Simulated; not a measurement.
**ThAs (zincblende): other levels of theory at one geometry**

An exercise on one series of results from a longer session: the logs are not shown, and one member is left open.

Method: DFT at several levels, plane waves, PAW.

## The system as given

The structure is cubic, space group F-43m (No. 216). Conventional cell: a = 6.628 Å, b = 6.628 Å, c = 6.628 Å, α = 90.00°, β = 90.00°, γ = 90.00°. Th (site symmetry -43m) has 4 As at 2.87 Å as nearest neighbours. Around As (site symmetry -43m) lie 4 Th at 2.87 Å.

Coordinates:

```cif
data_structure
_symmetry_space_group_name_H-M 'F-43m'
_symmetry_Int_Tables_number 216
_cell_length_a 6.6280
_cell_length_b 6.6280
_cell_length_c 6.6280
_cell_angle_alpha 90.000
_cell_angle_beta 90.000
_cell_angle_gamma 90.000
_cell_volume 291.17
loop_
_atom_site_label
_atom_site_type_symbol
_atom_site_symmetry_multiplicity
_atom_site_Wyckoff_symbol
_atom_site_fract_x
_atom_site_fract_y
_atom_site_fract_z
_atom_site_occupancy
Th1 Th 4 a 0.00000 0.00000 0.00000 1
As1 As 4 d 0.25000 0.25000 0.75000 1
```

An earlier run at PBE left this cell at 36.396 Å³/atom and 0.01 GPa (10×10×10 mesh), a metal on this mesh.

Levels to run: PBE+SOC; r²SCAN; PBEsol; LDA; HSE06. Hardware: 2 threads of an x86-64 CPU, shared host.

The first run:

Contents of input.yaml:

```yaml
crystal:
  lattice:
    - [0.0, 3.3140009085, 3.3140009085]
    - [3.3140009085, 0.0, 3.3140009085]
    - [3.3140009085, 3.3140009085, 0.0]
  atoms:
    - { symbol: Th, position: [0.0, 0.0, 0.0] }
    - { symbol: As, position: [0.25, 0.25, 0.25] }
basis:
  ecutwfc: 420
  ecutrho_ratio: 4
kpoints:
  mp_grid: { grid: [10, 10, 10] }
hamiltonian:
  xc: pbe
scf:
  occupations: { method: gaussian, width: 0.05 }
output:
  forces: true
  stress: true
  eigenvalues: true
  populations: true
  hubbard: { sites: [{ species: Th, l: f }] }
  dos: { projected: true, de: 0.02 }
magnetization:
  noncollinear: true
  spin_orbit: true
```

Steps of the session up to this table: PBE+SOC; r²SCAN; PBEsol; LDA; HSE06.

One table of the session follows, with a row left open; its other results are not shown here.

| level | pressure (GPa) |
| --- | --- |
| PBE | 0.0 |
| LDA | -3.3 |
| PBEsol | -2.1 |
| PBE+SOC | ? |
| r²SCAN | -0.2 |
| HSE06 | -0.7 |

Estimate the missing values for PBE+SOC.

As computed: pressure (GPa): -0.1. In the column «pressure (GPa)» it lies between r²SCAN (-0.2) and PBE (0.0).

The pressure runs from -3.3 GPa (LDA) to 0.0 GPa (PBE); a negative pressure means that level wants a smaller cell, a positive one a larger cell. Total energies of different levels have different zeros and can't be compared.

To keep in mind: Warnings in the runs' records: stress scf threshold loose, filled band counts differ across k points, stress exchange threshold loose.

Wall times with 2 atoms in the input: LDA single point, 6 s; PBEsol single point, 6.2 s; r2SCAN single point, 11 s; PBE single point with spin-orbit coupling, 29 s; PBE single point, 35 s; HSE06 single point, 1.8 min. They ran on 2 threads (processor not recorded). The times give a sense of scale, and aren't a controlled comparison. The program was a development build.
